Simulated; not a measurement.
The cell below belongs to a search over invented structures; it isn't taken from experiment.

Input and command of a plane-wave DFT calculation:

```yaml
crystal:
  lattice:
    - [-3.5388225992, 3.5388225992, 2.0043785768]
    - [3.5388225992, -3.5388225992, 2.0043785768]
    - [3.5388225992, 3.5388225992, -2.0043785768]
  atoms:
    - { symbol: W, position: [0.0, 0.0, 0.0], spin: 0.44 }
    - { symbol: F, position: [0.2510641595, 0.9166993503, 0.1677635099] }
    - { symbol: F, position: [0.5, 0.5, 0.0] }
    - { symbol: F, position: [0.7489358405, 0.0833006497, 0.8322364901] }
    - { symbol: F, position: [0.0833006497, 0.2510641595, 0.3343648092] }
    - { symbol: F, position: [0.9166993503, 0.7489358405, 0.6656351908] }
basis:
  ecutwfc: 420
kpoints:
  mp_grid: { grid: [12, 12, 12] }
hamiltonian:
  xc: pbe
scf:
  occupations: { method: gaussian, width: 0.1 }
output:
  forces: true
  stress: true
  eigenvalues: true
  populations: true
  write_density: true
  write_potential: true
  elf: true
  volumetric_format: npy
magnetization:
  spin_polarized: true
relax:
  adjacent_minimum: "off"
  f_tol: 0.01
  max_steps: 80
  cell: { stress_tol: 0.05 }
```

```bash
dft run input.yaml --threads 1 --pin off --max-ram 2560MiB --backend cpu --events-out ev --progress --plain --runs-dir out
```

Processor: Intel(R) Xeon(R) 6975P-C (Granite Rapids), 1 thread, on a host shared with other jobs.

Question: Estimate time, memory and problem size.

Answer: About 11 min, peak memory 1.2 GiB. It solves 31 bands at 242 k points (after reduction by symmetry) with about 2127 plane waves (on the last cell), in 105 SCF iterations over 14 ionic steps.
